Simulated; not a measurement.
**Computed properties of Al3AsN2 (ordering on zincblende)**

All numbers come from a PAW code. (Calculated; non-magnetic; the phase may be known or hypothetical.)

Al3AsN2 as one 6-atom ordering (I-4m2) on the zincblende lattice, relaxed with r2SCAN. N has 4 Al at 1.94–1.98 Å; Al has 4 N at 1.94 Å; Al has 2 N at 1.98 Å and 2 As at 2.34 Å; As has 4 Al at 2.34 Å.

Space group I-4m2 (No. 119). a = 3.433 Å, b = 3.433 Å, c = 13.908 Å, α = 90.00°, β = 90.00°, γ = 90.00°
```
atom  site  symmetry       x       y       z
   N    4e      2mm.  0.0000  0.0000  0.1845
  Al    2c      -4m2  0.0000  0.5000  0.2500
  Al    4f      2mm.  0.5000  0.0000  0.3860
  As    2b      -4m2  0.5000  0.5000  0.0000
```

Relaxed lattice by functional, symmetry kept:

| functional | k mesh | a (Å) | c (Å) | volume (Å³/atom) |
| --- | --- | --- | --- | --- |
| PBE | 10×10×10 | 3.445 | 14.150 | 13.99 |
| r2SCAN | 10×10×10 | 3.433 | 13.908 | 13.66 |

Band edges at fixed r2SCAN geometry:

| level | k mesh | gap (eV) | kind | edges | least direct gap (eV) |
| --- | --- | --- | --- | --- | --- |
| PBE | 10×10×10 | none (overlap 0.47) | – | – | – |
| PBE+SOC | 10×10×10 | none (overlap 0.46) | – | – | – |
| r2SCAN | 10×10×10 | none (overlap 0.15) | – | – | – |
| HSE06 | 6×6×6 | 0.18 | indirect | S → Γ | 0.79 |

All runs use a smearing of 0.02 eV.
Wave cutoffs: 420 eV, 500 eV (r2SCAN).

The HSE06 gap is indirect, 0.18 eV (S to Γ), below the direct gap of 0.79 eV at Γ. PBE+SOC gives no gap: the lowest nominally empty band dips 0.46 eV below the top of the last filled one (its bottom at Γ, the top at S), so the cell is a metal or semimetal at this level.

The levels disagree on the kind of gap: indirect with HSE06; no gap with PBE, PBE+SOC, r2SCAN.

Only the levels marked +SOC include spin-orbit coupling.
